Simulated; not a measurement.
Input, command and steps of a relaxation.

```yaml
crystal:
  lattice:
    - [5.1248420608, 0.0, 0.0]
    - [0.0, 5.1248420608, 0.0]
    - [0.0, 0.0, 5.1248420608]
  atoms:
    - { symbol: Ir, position: [0.25, 0.25, 0.25] }
    - { symbol: Ir, position: [0.25, 0.75, 0.75] }
    - { symbol: Ir, position: [0.75, 0.75, 0.25] }
    - { symbol: Ir, position: [0.75, 0.25, 0.75] }
    - { symbol: F, position: [0.0, 0.5, 0.5] }
    - { symbol: F, position: [0.0, 0.5, 0.0] }
    - { symbol: F, position: [0.5, 0.0, 0.5] }
    - { symbol: F, position: [0.0, 0.0, 0.5] }
    - { symbol: F, position: [0.5, 0.0, 0.0] }
    - { symbol: F, position: [0.5, 0.5, 0.0] }
basis:
  ecutwfc: 420
kpoints:
  mp_grid: { grid: [4, 4, 4] }
hamiltonian:
  xc: pbe
scf:
  occupations: { method: gaussian, width: 0.1 }
  lower_state_search: "off"
output:
  forces: true
  stress: true
  eigenvalues: true
relax:
  adjacent_minimum: "off"
  f_tol: 0.04
  max_steps: 70
  cell: { stress_tol: 0.4 }
```

```bash
dft run input.yaml --threads 1 --pin off --max-ram 2560MiB --backend cpu --events-out ev --progress --plain --runs-dir out
```

Method: DFT PBE, scalar-relativistic, plane waves, PAW.

Of 5 frames 5 are shown, positions in Å and forces in eV/Å; the SCF threshold varies from step to step. Steps run on the plane waves of an earlier cell, with a Pulay correction in the pressure. The basis is chosen afresh for the last frame, the zero of the energies, and at times for earlier ones too; energy and pressure step there, also at an unchanged geometry. Here that happened at step 3 (-3 meV/atom, 0.4 GPa); the frames before carry an error of that size.

```xyz
10
Lattice="5.1248 0.0000 0.0000 0.0000 5.1248 0.0000 0.0000 0.0000 5.1248" Properties=species:S:1:pos:R:3:forces:R:3 pbc="T T T" step=1 free_energy_over_end_meV_per_atom=16.57 pressure_GPa=7.31
Ir    1.2812    1.2812    1.2812    0.0000    0.0000    0.0000
Ir    1.2812    3.8436    3.8436    0.0000    0.0000    0.0000
Ir    3.8436    3.8436    1.2812    0.0000    0.0000    0.0000
Ir    3.8436    1.2812    3.8436    0.0000    0.0000    0.0000
F     0.0000    2.5624    2.5624    0.0000    0.0000    0.0000
F     0.0000    2.5624    0.0000    0.0000    0.0000    0.0000
F     2.5624    0.0000    2.5624    0.0000    0.0000    0.0000
F     0.0000    0.0000    2.5624    0.0000    0.0000    0.0000
F     2.5624    0.0000    0.0000    0.0000    0.0000    0.0000
F     2.5624    2.5624    0.0000    0.0000    0.0000    0.0000
10
Lattice="5.2122 0.0000 0.0000 0.0000 5.2122 0.0000 0.0000 0.0000 5.2122" Properties=species:S:1:pos:R:3:forces:R:3 pbc="T T T" step=2 free_energy_over_end_meV_per_atom=3.43 pressure_GPa=0.14
Ir    1.3030    1.3030    1.3030    0.0000    0.0000    0.0000
Ir    1.3030    3.9091    3.9091    0.0000    0.0000    0.0000
Ir    3.9091    3.9091    1.3030    0.0000    0.0000    0.0000
Ir    3.9091    1.3030    3.9091    0.0000    0.0000    0.0000
F     0.0000    2.6061    2.6061    0.0000    0.0000    0.0000
F     0.0000    2.6061    0.0000    0.0000    0.0000    0.0000
F     2.6061    0.0000    2.6061    0.0000    0.0000    0.0000
F     0.0000    0.0000    2.6061    0.0000    0.0000    0.0000
F     2.6061    0.0000    0.0000    0.0000    0.0000    0.0000
F     2.6061    2.6061    0.0000    0.0000    0.0000    0.0000
10
Lattice="5.2122 0.0000 0.0000 0.0000 5.2122 0.0000 0.0000 0.0000 5.2122" Properties=species:S:1:pos:R:3:forces:R:3 pbc="T T T" step=3 free_energy_over_end_meV_per_atom=0.16 pressure_GPa=0.57
Ir    1.3030    1.3030    1.3030    0.0000    0.0000    0.0000
Ir    1.3030    3.9091    3.9091    0.0000    0.0000    0.0000
Ir    3.9091    3.9091    1.3030    0.0000    0.0000    0.0000
Ir    3.9091    1.3030    3.9091    0.0000    0.0000    0.0000
F     0.0000    2.6061    2.6061    0.0000    0.0000    0.0000
F     0.0000    2.6061    0.0000    0.0000    0.0000    0.0000
F     2.6061    0.0000    2.6061    0.0000    0.0000    0.0000
F     0.0000    0.0000    2.6061    0.0000    0.0000    0.0000
F     2.6061    0.0000    0.0000    0.0000    0.0000    0.0000
F     2.6061    2.6061    0.0000    0.0000    0.0000    0.0000
10
Lattice="5.2194 0.0000 0.0000 0.0000 5.2194 0.0000 0.0000 0.0000 5.2194" Properties=species:S:1:pos:R:3:forces:R:3 pbc="T T T" step=4 free_energy_over_end_meV_per_atom=0.25 pressure_GPa=0.08
Ir    1.3048    1.3048    1.3048    0.0000    0.0000    0.0000
Ir    1.3048    3.9145    3.9145    0.0000    0.0000    0.0000
Ir    3.9145    3.9145    1.3048    0.0000    0.0000    0.0000
Ir    3.9145    1.3048    3.9145    0.0000    0.0000    0.0000
F     0.0000    2.6097    2.6097    0.0000    0.0000    0.0000
F     0.0000    2.6097    0.0000    0.0000    0.0000    0.0000
F     2.6097    0.0000    2.6097    0.0000    0.0000    0.0000
F     0.0000    0.0000    2.6097    0.0000    0.0000    0.0000
F     2.6097    0.0000    0.0000    0.0000    0.0000    0.0000
F     2.6097    2.6097    0.0000    0.0000    0.0000    0.0000
10
Lattice="5.2194 0.0000 0.0000 0.0000 5.2194 0.0000 0.0000 0.0000 5.2194" Properties=species:S:1:pos:R:3:forces:R:3 pbc="T T T" step=5 free_energy_over_end_meV_per_atom=0.00 pressure_GPa=0.09
Ir    1.3048    1.3048    1.3048    0.0000    0.0000    0.0000
Ir    1.3048    3.9145    3.9145    0.0000    0.0000    0.0000
Ir    3.9145    3.9145    1.3048    0.0000    0.0000    0.0000
Ir    3.9145    1.3048    3.9145    0.0000    0.0000    0.0000
F     0.0000    2.6097    2.6097    0.0000    0.0000    0.0000
F     0.0000    2.6097    0.0000    0.0000    0.0000    0.0000
F     2.6097    0.0000    2.6097    0.0000    0.0000    0.0000
F     0.0000    0.0000    2.6097    0.0000    0.0000    0.0000
F     2.6097    0.0000    0.0000    0.0000    0.0000    0.0000
F     2.6097    2.6097    0.0000    0.0000    0.0000    0.0000
```

The start puts this composition into another compound's structure type, which needn't suit it. At the end the space group is Pn-3m (tolerance 0.05 Å).

It took 24 s on 1 thread of Arm Neoverse V2 (shared host), peak memory 0.4 GiB.

The k mesh is coarse. Spin–orbit coupling is left out, which can shift energies with elements as heavy as these. Spin polarisation was left out, and a magnetic state may lie lower.